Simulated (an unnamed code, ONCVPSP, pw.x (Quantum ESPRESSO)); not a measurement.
From atom to crystal: ONCV potential for tungsten (W)

```
Element                 : W
Generator               : ONCVPSP 4.0.1.1 (patched build)
Type                    : optimised norm-conserving Vanderbilt (ONCV)
Functional              : LDA (Perdew-Wang 92)
Relativity              : scalar-relativistic
Frozen core             : [Kr] 4d10 4f14
Valence charge          : 14
Reference configuration : 5s2 5p6 5d4 6s2
Partial waves           : 5s+6s: rc 1.60 bohr, ncon 4, nbas 8, qcut 9.7 1/bohr, 2 projectors; 5p: rc 1.75 bohr, ncon 5, nbas 9, qcut 8.9 1/bohr, 3 projectors, debl 2.4 Ha; 5d: rc 1.75 bohr, ncon 3, nbas 7, qcut 5.9 1/bohr, 2 projectors, debl 1.6 Ha
Local potential         : polynomial inside 1.05 bohr (lpopt 3, dvloc0 -1 Ha)
Core correction         : none
```

Crystal test: bcc W in pw.x 7.5, no spin, 15³ k-points, Fermi–Dirac smearing 0.01 Ry, cutoffs 80/320 Ry. The reference is all-electron LAPW (unnamed code) with the same functional, mesh and smearing; V0 and B0 come from Birch–Murnaghan fits to the pressures at five volumes. Errors are pseudo minus all-electron; Δ is the rms difference of the E(V) curves that follow from these fits, minima aligned, over ±6 % about the mean V0. Mesh and smearing are coarse, so the numbers serve the comparison and aren't converged zero-temperature values; the lattice is a test structure that the element need not adopt.

```csv
V (Å³/atom),P all-electron (GPa),P pseudo (GPa)
14.659,18.54,11.58
15.044,8.50,2.24
15.430,-0.34,-5.98
15.816,-8.12,-13.22
16.201,-14.96,-19.59
```

All-electron: a0 = 3.136 Å (V0 = 15.41 Å³/atom), B0 = 332.7 GPa.

Pseudopotential: mean pressure error (GPa): -5.72; a0 (Å): 3.117; a0 error (%): -0.59; B0 error (%): -0.0; Δ (meV/atom): 19.7. This is a poor potential for the solid. Atomic configuration tests: 1 of 4 tests not solved or not reliable.

Q: At the middle volume, how do free energy and pressure move when the wave cutoff is lowered (ecutrho kept at four times it)?

A:

| cutoff (Ry) | shift of F (meV/atom) | shift of P (GPa) |
| --- | --- | --- |
| 36 | +4142.1 | -128.90 |
| 48 | +722.5 | -39.61 |
| 64 | +30.2 | -3.10 |

Input at the middle volume:

```
&control
  calculation='scf', prefix='x', pseudo_dir='./', outdir='./tmp', tstress=.true., disk_io='low'
/
&system
  ibrav=0, nat=1, ntyp=1, ecutwfc=80, ecutrho=320, nbnd=15,
  occupations='smearing', smearing='fd', degauss=0.01
/
&electrons
  conv_thr=1e-09, mixing_beta=0.4, electron_maxstep=70
/
ATOMIC_SPECIES
W 1.0 W.UPF
CELL_PARAMETERS angstrom
  -1.56832228 1.56832228 1.56832228
  1.56832228 -1.56832228 1.56832228
  1.56832228 1.56832228 -1.56832228
ATOMIC_POSITIONS crystal
W 0.0000 0.0000 0.0000
K_POINTS automatic
15 15 15 0 0 0
```

```bash
pw.x < W.scf.in > W.scf.out
```

Lines of the output:

```
Message from routine setup:
     using ibrav=0 with symmetry is DISCOURAGED, use correct ibrav instead
     lattice parameter (alat)  =       5.1333  a.u.
     unit-cell volume          =     104.1268 (a.u.)^3
     number of electrons       =        14.00
     number of Kohn-Sham states=           15
     kinetic-energy cutoff     =      80.0000  Ry
     charge density cutoff     =     320.0000  Ry
     scf convergence threshold =      1.0E-09
     Exchange-correlation= SLA  PW   NOGX NOGC
     number of k points=   120  Fermi-Dirac smearing, width (Ry)=  0.0100
     iteration #  1     ecut=    80.00 Ry     beta= 0.40
     total energy              =    -136.78968202 Ry
     estimated scf accuracy    <       0.03546746 Ry
     iteration #  2     ecut=    80.00 Ry     beta= 0.40
     total energy              =    -136.78975298 Ry
     estimated scf accuracy    <       0.00552634 Ry
     iteration #  3     ecut=    80.00 Ry     beta= 0.40
     total energy              =    -136.79045192 Ry
     estimated scf accuracy    <       0.00030671 Ry
     iteration #  4     ecut=    80.00 Ry     beta= 0.40
     total energy              =    -136.79046851 Ry
     estimated scf accuracy    <       0.00000349 Ry
     iteration #  5     ecut=    80.00 Ry     beta= 0.40
     total energy              =    -136.79047013 Ry
     estimated scf accuracy    <       0.00000009 Ry
     iteration #  6     ecut=    80.00 Ry     beta= 0.40
     total energy              =    -136.79047016 Ry
     estimated scf accuracy    <          4.5E-09 Ry
     iteration #  7     ecut=    80.00 Ry     beta= 0.40
     the Fermi energy is    22.8391 ev
!    total energy              =    -136.79047016 Ry
     estimated scf accuracy    <          3.6E-10 Ry
     smearing contrib. (-TS)   =      -0.00231585 Ry
     The total energy is F=E-TS. E is the sum of the following terms:
     one-electron contribution =     -16.65537027 Ry
     hartree contribution      =      15.47603435 Ry
     xc contribution           =     -15.27108918 Ry
     ewald contribution        =    -120.33772921 Ry
     convergence has been achieved in   7 iterations
          total   stress  (Ry/bohr**3)                   (kbar)     P=      -59.84
```

The run at the middle volume (120 k-points, 7 iterations) took about 44 s on one core of a shared host (Neoverse-N1, 64 threads, 124 GiB, load 52).
